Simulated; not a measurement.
CaZn3S4, ordered on the rocksalt lattice (I4/mmm) with 8 atoms a cell at its r2SCAN geometry, run in a plane-wave code at 2 levels of theory. All values are calculated for a non-magnetic cell, which may be hypothetical.

The r2SCAN input:
```yaml
crystal:
  lattice:
    - [-2.6783954959, 2.6783954959, 5.0574543235]
    - [2.6783954959, -2.6783954959, 5.0574543235]
    - [2.6783954959, 2.6783954959, -5.0574543235]
  atoms:
    - { symbol: Ca, position: [0.0, 0.0, 0.0] }
    - { symbol: S, position: [0.7309898916, 0.7309898916, 0.0] }
    - { symbol: Zn, position: [0.25, 0.75, 0.5] }
    - { symbol: S, position: [0.0, 0.5, 0.5] }
    - { symbol: Zn, position: [0.5, 0.5, 0.0] }
    - { symbol: S, position: [0.2690101084, 0.2690101084, 0.0] }
    - { symbol: Zn, position: [0.75, 0.25, 0.5] }
    - { symbol: S, position: [0.5, 0.0, 0.5] }
kpoints:
  mp_grid: { grid: [6, 6, 6] }
  band_path:
    path:
      - [0.0, 0.0, 0.0]
      - [0.0, 0.0, 0.5]
      - [0.25, 0.25, 0.25]
      - [0.0, 0.5, 0.0]
      - [0.5, 0.5, -0.5]
      - [0.3201173481, 0.6798826519, -0.3201173481]
      - [-0.3201173481, 0.3201173481, 0.3201173481]
      - [-0.1402346962, 0.1402346962, 0.5]
      - [0.5, 0.5, -0.1402346962]
    npoints: 1
hamiltonian:
  xc: r2scan
scf:
  occupations: { method: fermi_dirac, width: 0.02 }
  n_extra_bands: 6
output:
  forces: true
  stress: true
  eigenvalues: true
```

Main results, then, where recorded, the levels near the gap in eV from the Fermi energy (columns number the bands from 0), one row a point of the path (Γ, X, P, N, M, S, S₀, R, G):
```
Crystal: 8 atoms, lattice volume = 145.125 Å³
Symmetry: 16 space group operations
Space group: I4/mmm (ITA 139)
```
```
Basis set: ecut = 500 eV, 3691 PW (Γ)
k-points: 30 of 216
SCF 1 converged in 9 iterations: F = -15430.321588 eV  dr2 = 7.76e-9
Free energy (F): -15430.321588 eV
Internal energy: -15430.321555 eV  (E = F + TS)
E sigma→0 (E₀):  -15430.321571 eV
Entropy (-TS):   -0.000034 eV (-0.004 meV/atom)
Fermi energy:    7.341172 eV
--- Forces (eV/Å), atoms counted from 1 ---
  atom   1  Ca      0.00000      0.00000      0.00000
  atom   2  S       0.00000      0.00000    -0.00079
  atom   3  Zn      0.00000      0.00000      0.00000
  atom   4  S       0.00000      0.00000      0.00000
  atom   5  Zn      0.00000      0.00000      0.00000
  atom   6  S       0.00000      0.00000      0.00079
  atom   7  Zn      0.00000      0.00000      0.00000
  atom   8  S       0.00000      0.00000      0.00000
--- Stress (GPa, compression-positive) ---
       -0.002666       0.000000       0.000000
        0.000000      -0.002666       0.000000
        0.000000       0.000000      -0.016150
  P = ⅓ Tr σ = -0.0072 GPa (-0.072 kbar)
```
```tsv
band_32	band_33	band_34	band_35	band_36	band_37
-0.891	-0.309	-0.309	0.745	3.121	3.878
-0.486	-0.330	-0.096	3.987	4.168	4.596
-0.517	-0.517	-0.340	4.613	4.613	4.667
-1.049	-0.985	-0.345	3.280	3.566	4.761
-1.612	-0.917	-0.917	0.081	2.366	4.045
-1.115	-0.678	-0.233	2.030	3.684	4.391
-1.115	-0.678	-0.233	2.030	3.684	4.391
-0.727	-0.579	-0.290	3.349	4.195	4.268
-0.727	-0.579	-0.290	3.349	4.195	4.268
```

The r2SCAN gap is indirect, 0.18 eV (X to M), below the direct gap of 1.00 eV at M.

Q: Another run on the same cell gave
```
Basis set: ecut = 420 eV, 2865 PW (Γ)
k-points: 13 of 64
SCF 1 converged in 9 iterations: F = -15389.075159 eV  dr2 = 1.31e-10
SCF 2 stopped early in 6 iterations: F = -15392.575237 eV  dr2 = 5.91e-6
hybrid outer 1: dexx = +5.760e-2 eV, tail = 1.61e-4 eV
SCF 3 converged in 7 iterations: F = -15392.572782 eV  dr2 = 1.84e-10
hybrid outer 2: dexx = +6.541e-6 eV, tail = 7.10e-8 eV, Δε = 5.98e-3 eV, ΔF = 6.04e-3 eV/Å
SCF 4 converged in 2 iterations: F = -15392.572781 eV  dr2 = 6.97e-10
hybrid outer 3: dexx = +1.514e-9 eV, tail = 2.94e-9 eV, Δε = 1.41e-4 eV, ΔF = 2.60e-5 eV/Å
Free energy (F): -15392.572781 eV
Fermi energy:    7.239732 eV
--- Forces (eV/Å), atoms counted from 1 ---
  atom   1  Ca      0.00000      0.00000      0.00000
  atom   2  S       0.00000      0.00000      0.05512
  atom   3  Zn      0.00000      0.00000      0.00000
  atom   4  S       0.00000      0.00000      0.00000
  atom   5  Zn      0.00000      0.00000      0.00000
  atom   6  S       0.00000      0.00000    -0.05512
  atom   7  Zn      0.00000      0.00000      0.00000
  atom   8  S       0.00000      0.00000      0.00000
--- Stress (GPa, compression-positive) ---
        0.397296       0.000000       0.000000
        0.000000       0.397296       0.000000
        0.000000       0.000000       0.788210
  P = ⅓ Tr σ = 0.5276 GPa (5.276 kbar)
```
```tsv
band_32	band_33	band_34	band_35	band_36	band_37
-1.142	-0.570	-0.570	0.997	3.427	4.212
-0.798	-0.665	-0.377	4.311	4.399	4.945
-0.821	-0.821	-0.674	4.897	5.010	5.066
-1.367	-1.296	-0.695	3.657	4.005	5.221
-1.936	-1.304	-1.304	0.363	2.709	4.428
-1.499	-1.015	-0.513	2.359	4.089	4.785
-1.499	-1.015	-0.513	2.359	4.089	4.785
-1.041	-0.907	-0.583	3.762	4.488	4.599
-1.041	-0.907	-0.583	3.762	4.488	4.599
```
Which level of theory and mesh gave it?

A: It is HSE06, judged by the exchange loop and the size of the gap (a near hybrid could fit too), on 4×4×4; the blocks that differ from the first input, but for the band path:
```yaml
kpoints:
  mp_grid: { grid: [4, 4, 4] }
hamiltonian:
  xc: hse06
```
With HSE06 the valence top lies at X and the conduction bottom at M, 0.74 eV higher; the smallest vertical gap, at Γ, is 1.57 eV. With the atoms held, the mean pressure is +0.5 GPa (compression positive). (The program warns that its thresholds are loose for a hybrid's stress.)

The hybrids run on coarser meshes, which limits their stresses and small splittings of levels.

Totals of different functionals can't be compared.

The meshes of the hybrids are coarse, so their gaps aren't converged to the digits shown.
